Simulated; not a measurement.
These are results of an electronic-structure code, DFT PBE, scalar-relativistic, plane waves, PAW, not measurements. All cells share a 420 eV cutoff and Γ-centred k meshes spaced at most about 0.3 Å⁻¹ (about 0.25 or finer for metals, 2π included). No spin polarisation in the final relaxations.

Each of these unrelaxed guesses is relaxed in cell and atoms within its symmetry. A guess keeps its type if space group and coordination stay and the shape of the cell changes little (axis ratios within about 15 %, angles within 6°); the volume may change.

1. ZrZnN

Space group P4/nmm:1 (No. 129). a = 3.007 Å, b = 3.007 Å, c = 7.612 Å, α = 90.00°, β = 90.00°, γ = 90.00°
```json
{"atom": "Zr", "site": "2c", "symmetry": "4mm", "x": "0.0000", "y": "0.5000", "z": "0.3350"}
{"atom": "Zn", "site": "2c", "symmetry": "4mm", "x": "0.0000", "y": "0.5000", "z": "0.9000"}
{"atom": "N", "site": "2c", "symmetry": "4mm", "x": "0.0000", "y": "0.5000", "z": "0.6170"}
```

2. ZnBiO

Space group P4/nmm:1 (No. 129). a = 4.046 Å, b = 4.046 Å, c = 5.857 Å, α = 90.00°, β = 90.00°, γ = 90.00°
```tsv
atom	site	symmetry	x	y	z
Zn	2c	4mm	0.0000	0.5000	0.7165
Bi	2a	-4m2	0.5000	0.5000	0.0000
O	2b	-4m2	0.5000	0.5000	0.5000
```

3. Zr2NbC3

Space group Cmmm (No. 65). a = 5.833 Å, b = 8.895 Å, c = 2.903 Å, α = 90.00°, β = 90.00°, γ = 90.00°
```json
{"atom": "Zr", "site": "4i", "symmetry": "m2m", "x": "0.5000", "y": "0.2844", "z": "0.0000"}
{"atom": "Nb", "site": "2b", "symmetry": "mmm", "x": "0.5000", "y": "0.0000", "z": "0.0000"}
{"atom": "C", "site": "2a", "symmetry": "mmm", "x": "0.0000", "y": "0.0000", "z": "0.0000"}
{"atom": "C", "site": "4f", "symmetry": "..2/m", "x": "0.2500", "y": "0.7500", "z": "0.5000"}
```

4. Al2Ga3Sb5

Space group I-4m2 (No. 119). a = 4.064 Å, b = 4.064 Å, c = 28.739 Å, α = 90.00°, β = 90.00°, γ = 90.00°
```tsv
atom	site	symmetry	x	y	z
Al	4e	2mm.	0.5000	0.5000	0.1000
Ga	2a	-4m2	0.0000	0.0000	0.0000
Ga	4e	2mm.	0.0000	0.0000	0.2000
Sb	4f	2mm.	0.0000	0.5000	0.0500
Sb	4f	2mm.	0.5000	0.0000	0.1500
Sb	2c	-4m2	0.0000	0.5000	0.2500
```

Question: Which guesses survive the relaxation?

Answer: Guesses 1 and 4 keep their type.

```csv
guess,kept,start group,end group,V start (Å³/atom),V end,"b/a and c/a, end over start",nearest neighbours start,nearest neighbours end
1,yes,P4/nmm,P4/nmm,11.5,13.3,"1.00, 0.91","N 6, Zn 1, Zr 5","N 6, Zn 1, Zr 5"
2,no,P4/nmm,P4/mmm,16.0,20.8,-,"Bi 10, O 4, Zn 8","Bi 4, O 4, Zn 4"
3,no,Cmmm,Cmmm,12.6,15.9,"2.26, 1.56","C 2/4, Nb 4, Zr 5","C 4/6, Nb 2, Zr 5"
4,yes,I-4m2,I-4m2,23.7,30.1,"1.00, 1.00","Al 4, Ga 4, Sb 4","Al 4, Ga 4, Sb 4"
```

Neighbours count within 15 % of an atom's shortest distance; end groups are read at 0.02 Å (0.05 Å in metals).

No dispersion correction is applied, so the spacing and binding between layers, chains or molecules are poorly described (ZnBiO P4/mmm). Spin–orbit coupling, which can matter for Bi and Sb, is left out. In ZnBiO P4/mmm an odd number of electrons in the primitive cell allows no gap without spin; a larger cell or a magnetic state could open one. Cells relaxed within their symmetry can be saddle points.

In counts of neighbours, a slash parts the counts of unlike sites.

Time and hardware: 4 of the runs behind this (PBE cell relaxation; inputs of 6 to 10 atoms) needed 2.1 to 7.9 min of wall time each, on 1 to 4 threads of Arm Neoverse V1 or Intel Xeon at 2.6 GHz (Ice Lake). Launch command of the longest: `dft run input.yaml --threads 4 --pin off --max-ram 8192MiB --backend cpu --events-out ev --progress --plain --runs-dir out`. The hosts were shared with other jobs. The program was a development build.
